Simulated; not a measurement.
In3GaN4 as one 8-atom ordering (Cm) on the zincblende lattice, relaxed with r2SCAN. The symmetry is Cm (No. 8, monoclinic); conventional cell a = 11.431 Å, b = 3.437 Å, c = 5.982 Å, β = 99.9°, 14.47 Å³ an atom. Around Ga lie 4 N at 1.94–2.03 Å; around In lie 4 N at 2.15–2.20 Å; around In lie 4 N at 2.13–2.17 Å; around N lie 2 Ga at 2.03 Å and 2 In at 2.17–2.20 Å; around N lie 1 Ga at 1.97 Å and 3 In at 2.17 Å; around N lie 1 Ga at 1.94 Å and 3 In at 2.14–2.15 Å; around N lie 4 In at 2.13–2.15 Å.

```cif
data_structure
_symmetry_space_group_name_H-M 'Cm'
_symmetry_Int_Tables_number 8
_cell_length_a 11.4314
_cell_length_b 3.4367
_cell_length_c 5.9819
_cell_angle_alpha 90.000
_cell_angle_beta 99.882
_cell_angle_gamma 90.000
_cell_volume 231.52
loop_
_atom_site_label
_atom_site_type_symbol
_atom_site_symmetry_multiplicity
_atom_site_Wyckoff_symbol
_atom_site_fract_x
_atom_site_fract_y
_atom_site_fract_z
_atom_site_occupancy
Ga1 Ga 2 a 0.00028 0.00000 0.00203 1
In1 In 2 a 0.00038 0.50000 0.50026 1
In2 In 2 a 0.24650 0.50000 0.24215 1
In3 In 2 a 0.25381 0.00000 0.75842 1
N1 N 2 a 0.44658 0.00000 0.83639 1
N2 N 2 a 0.43891 0.50000 0.29054 1
N3 N 2 a 0.17263 0.00000 0.05646 1
N4 N 2 a 0.19091 0.50000 0.56375 1
```

The questions ask for values computed with an electronic-structure code on this geometry. Non-magnetic throughout. Whether this structure exists isn't addressed.

Given (8×8×4 mesh): With PBE the valence top at Γ–M₂ (0.10 of the way from Γ) and the conduction bottom at Γ reach the same energy, so the least gap is zero; the least direct gap is 0.05 eV.

Q: What does PBE+SOC give for the gap (8×8×4 mesh)?

A: With PBE+SOC the valence top at Γ–M₂ (0.10 of the way from Γ) and the conduction bottom at Γ reach the same energy, so the least gap is zero; the least direct gap is 0.05 eV.

Q: How does the gap change from PBE to r2SCAN (8×8×4)?

A: The r2SCAN gap is direct at Γ: 0.18 eV.

Q: Estimate the gap with HSE06 on 4×4×4.

A: With HSE06 the gap is 0.86 eV and direct, at Γ.

Q: What do these levels agree on?

A: The levels disagree on the kind of gap: direct with r2SCAN, HSE06; zero gap with PBE, PBE+SOC.

Only the levels marked +SOC include spin-orbit coupling.

Gaps or overlaps of about a tenth of an eV are at the limit of these meshes: between the points read a gap can be smaller or closed.

The meshes of the hybrids are coarse, so their gaps aren't converged to the digits shown.

Cost: 6 timed runs behind this (inputs of 8 atoms) took 15 s to 2.7 min of wall time each (median 81 s), on 4 threads of Arm Neoverse V2. Of these: PBE band structure, 15 s; r2SCAN single point, 24 s; PBE relaxation, 74 s; r2SCAN relaxation, 91 s; HSE06 single point, 2.7 min. Launch command: `dft run input.yaml --threads 4 --pin off --max-ram 6451MiB --backend cpu --events-out ev --progress --plain --runs-dir out`. This isn't a like-for-like benchmark. The hosts were shared, so the times are rough. The program was a development build.
